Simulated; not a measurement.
Two states of NiBr4

```yaml
crystal:
  lattice:
    - [5.62545, 3.24526, 0.00169]
    - [-1.88273, 3.25839, 0.00177]
    - [1.87509, 1.08506, 6.16359]
  atoms:
    - { symbol: Ni, position: [0.02353, 0.97501, 0.98682] }
    - { symbol: Br, position: [0.22162, 0.45496, 0.77788] }
    - { symbol: Br, position: [0.76015, 0.04569, 0.76711] }
    - { symbol: Br, position: [0.27829, 0.03210, 0.19974] }
    - { symbol: Br, position: [0.76347, 0.50773, 0.22032] }
```

Method: PBE, with U_eff = 5.78 eV on Ni d (all-electron-ortho-atomic projectors); PAW, plane waves to 420 eV, 3×5×3 (shifted by 0.5, 0.5, 0 steps) mesh, fermi-dirac occupations (width 0.0443 eV), atoms fixed.

State A: Ni1 up, Br3 down, Br4 down (collinear spin). State B: Ni1 up, Br3 up, Br4 up (collinear spin).

Problem. Compare the two self-consistent states.

Solution. State A is lower by 3.6 meV an atom at zero smearing; in free energy at this smearing B lies +2.9 meV an atom from A. So small a gap isn't resolved on this mesh where a state is a metal.

```
state  free energy (meV/atom)  largest moment in a small sphere (μB)  net moment (μB/cell)  gap on mesh (eV)  pressure (GPa)  largest force (eV/Å)
    A                     0.0                                   1.53                  0.02             metal             0.2                  1.10
    B                     2.9                                   1.56                  3.54             metal             0.6                  1.13
```

Origin: a cell with a point defect, so it need not be a known compound. Caveats: another magnetic order, which this cell may not hold, can open a gap; the k mesh is coarse if the cell is a metal.

Run times: of two timed runs behind this (inputs of 5 atoms), the shorter took 21 s of wall time and the longer 52 s, on one thread (processor not recorded). The program was a development build.
